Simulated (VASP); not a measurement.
## CsI in VASP 6.6.1, single-point calculation

INCAR

```
ENCUT = 600
ISMEAR = 0
NSW = 0
LREAL = .FALSE.
IBRION = -1
SIGMA = 0.01
NELM = 120
NBANDS = 15
LCHARG = .FALSE.
EDIFF = 1E-7
LWAVE = .FALSE.
PREC = Accurate
ISIF = 2
LASPH = .TRUE.
GGA = CA
```

KPOINTS

```
KPOINTS created by Atomic Simulation Environment
0
Gamma
6 6 6
0 0 0
```

POSCAR

```
Cs I
 1.0000000000000000
     4.6081396953655354    0.0000000000000000   -0.0000000000000000
     0.0000000000000000    4.6081396953655354   -0.0000000000000000
    -0.0000000000000000   -0.0000000000000000    4.6081396953655354
 Cs  I
   1   1
Cartesian
  0.0000000000000000  0.0000000000000000 -0.0000000000000000
  2.3040698476827677  2.3040698476827677  2.3040698476827677
```

The recommended LDA PAW datasets give the neutral cell 16 valence electrons.

Command

```
mpirun -np 1 vasp_std
```

Question: Predict the outcome of this run.

Answer: It converged. Results: gap between bands v and c on the k mesh 3.45 eV; least direct gap on the k mesh 3.55 eV; pressure -1.6 GPa. Band v is the last that the valence electrons fill when counted band by band, and c is the next.

OSZICAR

```
N       E                     dE             d eps       ncg     rms          rms(c)
DAV:   1     0.873349350631E+02    0.87335E+02   -0.65707E+03   600   0.985E+02
DAV:   2     0.128671083461E+01   -0.86048E+02   -0.79683E+02   912   0.145E+02
DAV:   3    -0.616949263217E+01   -0.74562E+01   -0.74362E+01   810   0.474E+01
DAV:   4    -0.627321433449E+01   -0.10372E+00   -0.10371E+00   777   0.666E+00
DAV:   5    -0.627403600259E+01   -0.82167E-03   -0.82166E-03   839   0.567E-01    0.155E+00
DAV:   6    -0.615087114275E+01    0.12316E+00   -0.88013E-02   719   0.148E+00    0.105E+00
DAV:   7    -0.611926403910E+01    0.31607E-01   -0.69802E-02   740   0.128E+00    0.488E-01
DAV:   8    -0.611848228290E+01    0.78176E-03   -0.86892E-03   663   0.449E-01    0.648E-02
DAV:   9    -0.611830475991E+01    0.17752E-03   -0.45716E-04   789   0.126E-01    0.465E-02
DAV:  10    -0.611833169531E+01   -0.26935E-04   -0.12013E-04   677   0.480E-02    0.289E-02
DAV:  11    -0.611832194356E+01    0.97517E-05   -0.58753E-05   747   0.335E-02    0.624E-03
DAV:  12    -0.611832043843E+01    0.15051E-05   -0.54044E-06   705   0.128E-02    0.223E-03
DAV:  13    -0.611832045552E+01   -0.17092E-07   -0.28258E-07   746   0.274E-03
   1 F= -.61183205E+01 E0= -.61183205E+01  d E =-.163221E-36
```

Standard output (part)

```
POSCAR found type information on POSCAR CsI
 POSCAR found :  2 types and       2 ions
 LDA part: xc-table for (Slater(with rela. corr.)+CA(PZ))
 , standard interpolation
 POSCAR, INCAR and KPOINTS ok, starting setup
 WAVECAR not read
 entering main loop
```

On sound settings LDA gives a gap of 3.45 eV on its mesh and a pressure of -1.6 GPa for the intended cell.

Timing: the VASP run behind this (2 atoms in its input) took 29 s on one MPI rank of Intel Xeon Platinum 8488C. The host was shared with other jobs, which can slow a run.
